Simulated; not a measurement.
An input:

```yaml
crystal:
  lattice:
    - [2.5458630527, 0.0, 0.0]
    - [0.0, 2.5458630527, 0.0]
    - [0.0, 0.0, 2.5458630527]
  atoms:
    - { symbol: Mo, position: [0.0, 0.0, 0.0] }
hamiltonian:
  xc: rpbe
  pseudopotentials:
    kind: paw
    paw:
      Mo: "pseudopotentials/Mo.paw"
basis:
  ecutwfc: 420
  fft_grid_basis: typed
kpoints:
  mp_grid: { grid: [13, 13, 13], shift: [0, 0, 0] }
magnetization:
  spin_polarized: false
scf:
  occupations: { method: fermi_dirac, width: 0.1 }
  lower_state_search: "off"
output:
  stress: true
```

Output

```
Engine: dft, aarch64-unknown-linux-gnu
Pseudopotentials: kind: paw
Pseudopotential: Mo, paw, valence charge 14, recommended cutoff 420 eV (normal) 
Functional definition: RPBE
  parameter kappa = 0.804
  parameter beta = 0.06672455060314922
  exchange = rpbe_x(kappa = kappa, mu = beta*pi^2/3)
  correlation = pbe_c(beta = beta)
Crystal: 1 atoms, lattice volume = 16.501 Å³
Basis set: ecut = 420 eV, 341 PW (Γ)
Bands: 11, of which v1, the nominal top of the filled ones, is band 7 counted from 1 (6 counted from 0)
Symmetry: 48 space group operations
Space group: Pm-3m (ITA 221), of the structure as read, at distance tolerance 2.5e-5 Å
k-points: 84 of 2197
Non-local potential: Mo, projectors of the file, l = 0: 3, l = 1: 2, l = 2: 2, l = 3: 1
PAW form: soft (Blöchl's): semilocal exchange-correlation on the pseudo side does not see the compensation charge
PAW frozen core: Mo, regenerated for the run's functional, and the local potential with it (the file was generated under x = pbe(κ = 0.804, μ = 0.2195149727645171), c = pbe(β = 0.06672455060314922))
PAW one-centre angular grid: Mo, 590 points (default); XC on 64 Gauss nodes
Initial density: superposition of atomic densities (neutral atoms: chi_scale 0, normalization atom), corrected by the library's trained network
Initial wavefunctions: pseudopotential atomic-orbital guess
Functional: x = rpbe, c = pbe(β = 0.06672455060314922)
SCF iter   1: F=—  HF=-4961.852749 eV  |F-HF|=—  |Δ(HF+E_count)|=         —  Δρ=3.43e-3  dr2=8.33e-4  ethr=1.77e-3  ⟨swp⟩=5.0  Hψ=5427  notcnv=0
SCF iter   2: F=—  HF=-4961.853012 eV  |F-HF|=—  |Δ(HF+E_count)|=   2.63e-4  Δρ=2.07e-3  dr2=2.88e-4  ethr=5.95e-6  ⟨swp⟩=2.1  Hψ=1859  notcnv=0
SCF iter   3: F=—  HF=-4961.853244 eV  |F-HF|=—  |Δ(HF+E_count)|=   2.32e-4  Δρ=3.11e-4  dr2=1.40e-5  ethr=2.06e-6  ⟨swp⟩=2.2  Hψ=1079  notcnv=0
SCF iter   4: F=—  HF=-4961.853241 eV  |F-HF|=—  |Δ(HF+E_count)|=   2.92e-6  Δρ=7.12e-5  dr2=1.56e-7  ethr=9.99e-8  ⟨swp⟩=2.9  Hψ=1498  notcnv=0
iter 5 did not close the SCF: its close was put off for the readings that it lacked (scf_convergence_deferred on its scf_iter line)
SCF iter   5: F=-4961.853241 eV  HF=-4961.853241 eV  |F-HF|=1.18e-8  |Δ(HF+E_count)|=   1.25e-7  Δρ=1.39e-5  dr2=2.22e-8  ethr=1.12e-9  ⟨swp⟩=2.4  Hψ=1399  notcnv=0
SCF iter   6: F=-4961.853241 eV  HF=-4961.853241 eV  |F-HF|=2.79e-10  |Δ(HF+E_count)|=   3.70e-9  Δρ=2.01e-6  dr2=3.60e-10  ethr=1.59e-10  ⟨swp⟩=2.0  Hψ=3136  notcnv=0
SCF 1 converged in 6 iterations: F = -4961.853241 eV  dr2 = 3.60e-10
SCF converged after 6 iterations
Free energy (F): -4961.853241 eV
Harris-Foulkes:  -4961.853241 eV  (|F-HF|=2.79e-10)
Internal energy: -4961.830251 eV  (E = F + TS)
E sigma→0 (E₀):  -4961.841746 eV
Entropy (-TS):   -0.022990 eV (-22.990 meV/atom)
Fermi energy:    19.757990 eV
--- Per-component energies (eV) ---
  E_band       = -70.944214
  E_kinetic    = 443.849559
  E_local      = -883.511859  (includes V_loc(G=0)·N_el)
  E_nonlocal   = 144.491069
  E_hartree    = 299.006265
  E_xc         = -183.802234
  E_vxc        = -229.169611  (∫ρ·V_xc dr)
  E_paw        = -3209.065414  (= ΣΔE_a)
  E_vpaw       = -144.615380  (= ΣTr[D̂ρ^β])
  E_aug_tail   = 0.000046  (compensation charges beyond the density's cutoff)
  E_ewald      = -1572.706600
  E_core_change = -0.091083  (= ΣΔE_core)
  E_smearing   = -0.022990  (= −TS)
  E_closure    = 0.000000  (closes the sum)
  Σ components = -4961.853241   (vs F -4961.853241, Δ=0.00e0)
--- Stress (GPa, compression-positive) ---
       17.051447       0.000000       0.000000
        0.000000      17.051447       0.000000
        0.000000       0.000000      17.051447
  P = ⅓ Tr σ = 17.0514 GPa (170.514 kbar)
```

The RPBE equation of state behind this needed 0.7 s of wall time on 2 threads (processor not recorded). The program was a development build.
